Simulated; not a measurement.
All numbers below come from an electronic-structure code, DFT PBE, scalar-relativistic, plane waves, PAW. All cells share a 420 eV cutoff and Γ-centred k meshes spaced at most about 0.3 Å⁻¹ (about 0.25 or finer for metals, 2π included). No spin polarisation.

These are static total energies at zero pressure.

Two relaxed structures of Si2C3:

1.

```cif
data_structure
_symmetry_space_group_name_H-M 'R-3m:H'
_symmetry_Int_Tables_number 166
_cell_length_a 2.8894
_cell_length_b 2.8894
_cell_length_c 17.9998
_cell_angle_alpha 90.000
_cell_angle_beta 90.000
_cell_angle_gamma 120.000
_cell_volume 130.14
loop_
_atom_site_label
_atom_site_type_symbol
_atom_site_symmetry_multiplicity
_atom_site_Wyckoff_symbol
_atom_site_fract_x
_atom_site_fract_y
_atom_site_fract_z
_atom_site_occupancy
Si1 Si 6 c 0.33333 0.66667 0.93335 1
C1 C 3 a 0.00000 0.00000 0.00000 1
C2 C 6 c 0.66667 0.33333 0.87084 1
```

2.

```cif
data_structure
_symmetry_space_group_name_H-M 'Pnnm'
_symmetry_Int_Tables_number 58
_cell_length_a 4.6389
_cell_length_b 7.7835
_cell_length_c 3.0562
_cell_angle_alpha 90.000
_cell_angle_beta 90.000
_cell_angle_gamma 90.000
_cell_volume 110.35
loop_
_atom_site_label
_atom_site_type_symbol
_atom_site_symmetry_multiplicity
_atom_site_Wyckoff_symbol
_atom_site_fract_x
_atom_site_fract_y
_atom_site_fract_z
_atom_site_occupancy
Si1 Si 4 g 0.41274 0.14385 0.50000 1
C1 C 2 a 0.50000 0.50000 0.50000 1
C2 C 4 g 0.65750 0.34920 0.50000 1
```

Task: Which is lower in energy, and by how much?

Result: They are level within the accuracy (2 meV/atom apart, with cell 2 the lower in these runs). Cell 1 has space group R-3m (No. 166), 8.7 Å³/atom and no gap on its mesh; cell 2 has space group Pnnm (No. 58), 11.0 Å³/atom and no gap. Counting C atoms around Si (those within 1.25 times the shortest such distance or 1.15 times the sum of covalent radii, 1.27 where that leaves under three), cell 1 has Si 6 and cell 2 has Si 3. Cell 1 holds C–C pairs (shortest 1.35 Å); cell 2 holds Si–Si pairs (shortest 2.38 Å) and C–C units of three or more atoms (shortest 1.38 Å). Even the lower one lies +0.58 eV/atom against the reference forms of the elements (uncorrected), so neither is stable at this level. In cell 1, Si has 6 C at 2.01–2.05 Å; around C on a site of symmetry -3m lie 6 Si at 2.05 Å; around C on a site of symmetry 3m lie 1 C at 1.35 Å and 3 Si at 2.01 Å. In cell 2, around Si lie 3 C at 1.93–1.96 Å and 1 Si at 2.38 Å; C on a site of symmetry 2/m has 2 C at 1.38 Å; C on a site of symmetry m has 1 C at 1.38 Å and 3 Si at 1.93–1.96 Å. Both come from invented guesses. The lowest form computed isn't among them: it has Si and C ordered on diamond sites, space group R3m (No. 160), 9.6 Å³/atom and lies 0.43 eV/atom below the best shown.

For metals, differences of a few meV/atom aren't resolved. Cells relaxed within their symmetry can be saddle points. Some types were kept out of the candidates beforehand, so the set may lack a known form.
